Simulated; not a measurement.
Theory: DFT PBE, scalar-relativistic, plane waves, PAW. All cells share a 420 eV cutoff and Γ-centred k meshes spaced about 0.3 Å⁻¹ or finer (0.25 for metals, 2π included). No spin polarisation.

All energies are static (0 K, no zero-point motion).

Two relaxed structures of Sb₃Se₂:

A.

```xyz
5
Lattice="5.4793 0.0000 0.0000 0.0000 5.4793 0.0000 0.0000 0.0000 5.9149" Properties=species:S:1:pos:R:3 pbc="T T T"
Sb    2.7397    2.7397    5.1527
Sb    2.7397    0.0000    0.8027
Sb    0.0000    2.7397    0.8027
Se    0.0000    0.0000    1.5278
Se    2.7397    2.7397    2.2197
```

B.

```xyz
10
Lattice="2.1258 1.2273 17.4585 -2.1258 1.2273 17.4585 0.0000 -2.4547 17.4585" Properties=species:S:1:pos:R:3 pbc="T T T"
Sb    0.0000    0.0000   39.3534
Sb    0.0000    0.0000   23.6884
Sb    0.0000    0.0000   18.3012
Sb    0.0000    0.0000   34.0742
Sb    0.0000    0.0000   28.6870
Sb    0.0000    0.0000   13.0219
Se    0.0000    0.0000    2.7392
Se    0.0000    0.0000    7.8706
Se    0.0000    0.0000   44.5048
Se    0.0000    0.0000   49.6362
```

Question: Which form is favoured at zero pressure, and by what margin per atom?

Answer: B is lower, by 42 meV/atom. A has space group P4mm (No. 99), 35.5 Å³/atom and no gap on its mesh; B has space group R-3m (No. 166), 27.3 Å³/atom and no gap. Counting Se atoms around Sb (those within 1.25 times the shortest such distance or 1.15 times the sum of covalent radii, 1.27 where that leaves under three; the shortest distance is added where it exceeds 1.18 times the sum of covalent radii; a slash parts the counts of unlike sites), A has Sb 2/4 and B has Sb 3/3 from 3.1 Å. B holds Sb–Sb nets (shortest 2.98 Å); in A the shortest Sb–Sb distance is 3.16 Å, near bonding range too. The denser one is the lower, and pressure would at first widen the difference. Both come from trial cells of a structure search, whose lowest cell (anti-tetradymite type, R-3m, 28.6 Å³/atom) lies 133 meV/atom below the lower of the two.

These runs have no spin–orbit coupling, which can matter for Sb. In P4mm an odd number of electrons in the primitive cell allows no gap without spin; a larger cell or a magnetic state could open one. Cells relaxed within their symmetry can be saddle points. Some types were kept out of the candidates beforehand, so the set may lack a known form.

Timing: 3 of the runs behind this (PBE cell relaxation; inputs of 5 to 10 atoms) needed 1.7 to 14 min of wall time each, on one thread of Intel Xeon 6975P-C (Granite Rapids). Launch command: `dft run input.yaml --threads 1 --pin off --max-ram 2560MiB --backend cpu --events-out ev --progress --plain --runs-dir out`. The hosts were shared, so the times are rough. The program was a development build.
